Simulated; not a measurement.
**BaO (rocksalt): gap against strain (uniaxial along [111], other directions held)**

BaO (rocksalt), relaxed with r2SCAN, then strained (uniaxial along [111], other directions held; changes of length per length, axes as in the cell below) with the atoms relaxed again within the symmetry that is left. It is cubic, Fm-3m (No. 225); a = 5.544 Å in the conventional setting, 21.30 Å³ an atom. Around Ba lie 6 O at 2.77 Å; around O lie 6 Ba at 2.77 Å. Spin-unpolarised throughout; all numbers are computed.

```
Ba O
1.0
     0.00000    2.77194    2.77194
     2.77194    0.00000    2.77194
     2.77194    2.77194    0.00000
Ba O
1 1
Direct
  0.00000 0.00000 0.00000
  0.50000 0.50000 0.50000
```

Gaps are the least over each mesh (PBE 8×8×8, r2SCAN 8×8×8, HSE06 6×6×6 when unstrained) and the special points, which keep their unstrained names; stress is the change from the unstrained cell, compression positive.

| strain (%) | gap, PBE (eV) | gap, r2SCAN (eV) | gap, HSE06 (eV) | edges, HSE06 | stress along the strain, r2SCAN (GPa) | energy rise, r2SCAN (meV/atom) |
| --- | --- | --- | --- | --- | --- | --- |
| -1.64 | 1.995 | 2.321 | 3.266 | X | +2.01 | 2.2 |
| 0.0 | 2.050 | 2.376 | 3.322 | X | 0.00 | 0.0 |
| +1.0 | 2.082 | 2.409 | 3.354 | X | -1.22 | 0.8 |
| +1.22 | 2.089 | 2.416 | 3.361 | X | -1.48 | 1.2 |
| +4.0 | 2.168 | 2.496 | 3.440 | X | -4.81 | 12.8 |

Between zero and the nearest strains the slope of the HSE06 gap against strain is +0.034 eV per percent for negative and +0.032 for positive strain.

The runs are scalar-relativistic, without spin-orbit coupling.

The meshes of the hybrids are coarse, so their gaps aren't converged to the digits shown.

Wall time of the runs with 2 atoms in the input: PBE single point (5 runs), 0.93 to 5.5 s each; r2SCAN single point (5 runs), 1.7 to 10 s each; HSE06 single point (5 runs), 33 s to 4.1 min each. They ran on 2 to 4 threads (processor not recorded). Each time covers all that its run computed. The program was a development build.
